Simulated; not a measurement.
Structure search for Hf₃F₂

Method: DFT PBE, scalar-relativistic, plane waves, PAW. All cells share a 420 eV cutoff and Γ-centred k meshes spaced at most about 0.3 Å⁻¹ (about 0.25 or finer for metals, 2π included). No spin polarisation.

The zero of energy is the elements' standard structures at the same level (F₂ as a molecule); no fitted shifts are applied.

These are static total energies at zero pressure. Only the structures computed here compete, so a lower one can exist. For metals, differences of a few meV/atom aren't resolved. No dispersion correction is applied, so the spacing and binding between layers, chains or molecules are poorly described (P-3m1, P6_3/mmc), and this can change margins and order among such cells. Spin–orbit coupling, which can matter for Hf, is left out.

Invented guesses were relaxed alike, and ends that match in structure were merged. ΔE counts from the first row. Coordination counts F atoms around Hf (those within 1.25 times the shortest such distance or 1.15 times the sum of covalent radii; the shortest distance is added where it is long for a bond; a slash parts the counts of unlike sites). The ends were matched against large subsets of the Crystallography Open Database and the Materials Project, so a missing match doesn't prove that a structure is unreported.

```
#                         reached from  type and space group  atoms  Å³/atom       coordination  ΔE (meV/atom)  gap on mesh (eV)  in databases
1  a cell proposed by chemical analogy       P-3m1 (No. 164)      5     18.7  Hf 3/6 from 4.2 Å              0              0.00      no match
2  a cell proposed by chemical analogy    P6_3/mmc (No. 194)     10     18.7  Hf 3/6 from 4.2 Å              4              0.00      no match
3  a cell proposed by chemical analogy      I4/mmm (No. 139)      5     16.6  Hf 4/8 from 4.1 Å            124              0.00      no match
4                          random cell       Pm-3m (No. 221)      5     18.5               Hf 2           1543              0.00      no match
```

The first two are tied within the noise. The first: Space group P-3m1 (No. 164), trigonal, a = 3.209 Å, c = 10.495 Å. Around Hf on a site of symmetry 3m lie 3 F at 2.29 Å and 9 Hf at 3.08–3.21 Å; Hf on a site of symmetry -3m is surrounded by 12 Hf at 3.08–3.21 Å; F has 3 Hf at 2.29 Å. Its energy over the elements is −1.72 eV/atom. Whether it is stable depends on the other phases of the system, which aren't compared here. An observed structure of this formula, if there is one, may be missing.

```
Hf F
1.0
     3.20936    0.00000    0.00000
    -1.60468    2.77938    0.00000
     0.00000    0.00000   10.49545
Hf F
3 2
Cartesian
  0.0000 1.8529 2.4599
  1.6047 0.9265 8.0356
  0.0000 0.0000 0.0000
  1.6047 0.9265 3.8013
  0.0000 1.8529 6.6941
```

The second: Space group P6_3/mmc (No. 194), hexagonal, a = 3.215 Å, c = 20.937 Å. Hf on a site of symmetry 3m has 3 F at 2.29 Å and 9 Hf at 3.08–3.22 Å; Hf on a site of symmetry -6m2 is surrounded by 12 Hf at 3.08–3.22 Å; around F lie 3 Hf at 2.29 Å. Counting F atoms around Hf, the first and the second both have Hf 3/6 from 4.2 Å. Cells relaxed within their symmetry can be saddle points.

Space group P6_3/mmc (No. 194). a = 3.215 Å, b = 3.215 Å, c = 20.937 Å, α = 90.00°, β = 90.00°, γ = 120.00°
```tsv
atom	site	symmetry	x	y	z
Hf	4f	3m.	0.6667	0.3333	0.8672
Hf	2b	-6m2	0.0000	0.0000	0.7500
F	4f	3m.	0.3333	0.6667	0.9313
```

The two lowest cells are the same motif: a three-layer sheet of close-packed hafnium capped on both faces by fluorine, with fluorine facing fluorine between slabs. They differ in how the metal layers stack, cubic-like ABC in the first and hexagonal-like ABA in the second, and this barely affects the energy because the local Hf–Hf and Hf–F contacts are almost unchanged.

The composition explains the motif. Two fluorines can take only a small share of the valence electrons of three hafnium atoms, and the rest stay in delocalised, largely 5d metal–metal bonding, consistent with the absence of a gap. Gathering fluorine at the surfaces gives it polar Hf–F bonds while leaving the metal framework intact. The I4/mmm cell is denser yet higher in energy, so compactness alone doesn't set the order.

The negative energy relative to the elements mainly reflects the strength of Hf–F bonding and doesn't rule out disproportionation into hafnium metal and HfF₄, which is probably the decisive competing reaction for so metal-rich a fluoride.
